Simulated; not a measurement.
A crystal relaxed with r2SCAN in a plane-wave code has space group I-4m2 (No. 119) and a = 4.350 Å, c = 18.430 Å.

```json
{"atom": "Al", "site": "2a", "x": "0.0000", "y": "0.0000", "z": "0.0000"}
{"atom": "Xx", "site": "4f", "x": "0.5000", "y": "0.0000", "z": "0.4161"}
{"atom": "Ga", "site": "4e", "x": "0.0000", "y": "0.0000", "z": "0.3328"}
{"atom": "Xx", "site": "2c", "x": "0.0000", "y": "0.5000", "z": "0.2500"}
```

r2SCAN gives a direct gap of 0.78 eV at Γ. HSE06 gives a direct gap of 1.10 eV at Γ. With PBE the gap is 0.37 eV and direct, at Γ. Meshes: r2SCAN 8×8×8, HSE06 6×6×6, PBE 8×8×8.

Q: Which element is Xx?
A. V
B. Bi
C. N
D. Sb

A: D. Xx is Sb: an ordered 6-atom cell of AlGa2Sb3 on the zincblende lattice (I-4m2). Around Al lie 4 Sb at 2.67 Å; around Sb lie 2 Ga at 2.66 Å and 2 Al at 2.67 Å; around Ga lie 4 Sb at 2.66 Å; around Sb lie 4 Ga at 2.66 Å.

(Calculated; spin-unpolarised; the phase may be known or hypothetical.)

No spin-orbit coupling is included; it can move band edges with weight on the heavy atoms by tenths of an eV.

Run times: 6 timed runs behind this (inputs of 6 atoms) took 22 s to 12 min of wall time each (median 77 s), on 4 threads of Arm Neoverse V2. For example: PBE band structure, 22 s; HSE06 single point, 11 min. Each time covers all that its run computed. The hosts were shared, so the times are rough. The program was a development build.
